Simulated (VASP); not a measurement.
**A VASP 6.6.1 single-point calculation on RbCl**

INCAR

```
EDIFF = 1E-7
LREAL = .FALSE.
NBANDS = 15
ISMEAR = -1
ISIF = 2
LASPH = .TRUE.
PREC = Accurate
LWAVE = .FALSE.
IBRION = -1
ENCUT = 520
LCHARG = .FALSE.
NELM = 120
NSW = 0
GGA = PE
IVDW = 10
SIGMA = 0.02
```

KPOINTS

```
KPOINTS created by Atomic Simulation Environment
0
Monkhorst-Pack
6 6 6
0 0 0
```

POSCAR

```
Rb Cl
 1.0000000000000000
     0.0495871922749999    3.3058128185750002    3.3058128185746249
     3.3058128185750002    0.0495871922749999    3.3058128185746249
     3.3554000107999999    3.3554000107999999   -0.0000000000507502
 Rb  Cl
   1   1
Cartesian
  0.0000000000000000  0.0000000000000000  0.0000000000000000
  3.3554000108249999  3.3554000108249995  3.3058128185492492
```

The recommended PBE PAW datasets give the neutral cell 16 valence electrons.

Command

```
mpirun -np 1 vasp_std
```

Q: How does this run end, and what does it give?

A: It converged. Results: gap between bands v and c on the k mesh 5.11 eV; least direct gap on the k mesh 5.11 eV; pressure 0.2 GPa. Band v is the last that the valence electrons fill when counted band by band, and c is the next.

OSZICAR

```
N       E                     dE             d eps       ncg     rms          rms(c)
DAV:   1     0.839663330745E+02    0.83966E+02   -0.68800E+03  1890   0.929E+02
DAV:   2    -0.110399255811E+01   -0.85070E+02   -0.77552E+02  2642   0.170E+02
DAV:   3    -0.687734565174E+01   -0.57734E+01   -0.57461E+01  2544   0.455E+01
DAV:   4    -0.703488743948E+01   -0.15754E+00   -0.15751E+00  2845   0.716E+00
DAV:   5    -0.703598942097E+01   -0.11020E-02   -0.11020E-02  2614   0.585E-01    0.312E+00
DAV:   6    -0.667592943189E+01    0.36006E+00   -0.49958E-01  2429   0.345E+00    0.238E+00
DAV:   7    -0.665310504126E+01    0.22824E-01   -0.12011E-01  2667   0.184E+00    0.143E+00
DAV:   8    -0.666716757201E+01   -0.14063E-01   -0.16883E-02  2390   0.808E-01    0.173E-01
DAV:   9    -0.666827725308E+01   -0.11097E-02   -0.14793E-03  2646   0.207E-01    0.101E-01
DAV:  10    -0.666889448526E+01   -0.61723E-03   -0.54241E-04  2086   0.146E-01    0.155E-02
DAV:  11    -0.666891055151E+01   -0.16066E-04   -0.25803E-05  2506   0.326E-02    0.111E-02
DAV:  12    -0.666891704309E+01   -0.64916E-05   -0.13263E-05  2128   0.216E-02    0.366E-03
DAV:  13    -0.666891706307E+01   -0.19976E-07   -0.24218E-07  2671   0.329E-03
   1 F= -.70922059E+01 E0= -.70922059E+01  d E =-.171500E-10
```

The shifted mesh misses Γ, so a band edge there is missed.

On sound settings PBE gives a gap of 4.93 eV on its mesh and a pressure of 0.6 GPa for the intended cell.

Timing: the VASP run behind this (2 atoms in its input) took 53 s of wall time on one MPI rank of Intel Xeon Platinum 8488C. The host was shared with other jobs, which can slow a run.
